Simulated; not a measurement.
**AlCl2: convergence with xc grid**

Crystal: AlCl2.

```
CELL_PARAMETERS angstrom
4.62654 0.00000 0.00000
0.00000 4.62654 0.00000
0.00000 0.00000 3.77211
ATOMIC_POSITIONS crystal
Al 0.00347 0.00548 0.52417
Cl 0.50621 0.99796 0.36332
Cl 0.99820 0.49418 0.37094
```

The cell was built by a generator and needn't be a form met in nature.

The cell isn't the ideal one: atoms moved at random, drawn with an rms of 0.05 Å.

```yaml
Program: an electronic-structure code
Task: convergence study
Functional: LDA
Potentials_or_basis: built-in PAW
Cutoff: "420 eV (not typed: the program's choice for these potentials)"
k_mesh: 4 × 4 × 5
Occupations: fermi-dirac, width 0.1 eV
Spin: no spin polarisation
```

These are the settings of the first run; the series varies xc grid, with any setting tied to it.

Hardware: 2 threads of Arm Neoverse V2, with other jobs on the host.

```csv
xc grid,"energy less the tightest run, at zero smearing (meV/atom)",SCF cycles,CPU time (s),peak memory (GiB)
1,0.00,7,4,0.33
2,0.00,7,4.2,0.33
3,0.00,7,4.2,0.34
4,0.00,7,4.4,0.35
5,0.00,7,4.8,0.37
```

Against the tightest run, the energy stays within 1 meV/atom from 1 on. The tightest run that finished is the yardstick and may itself not be fully converged.

Caveat, for the tightest run too: an odd number of electrons without spin polarisation forces a metal; a magnetic or distorted state may lie lower.
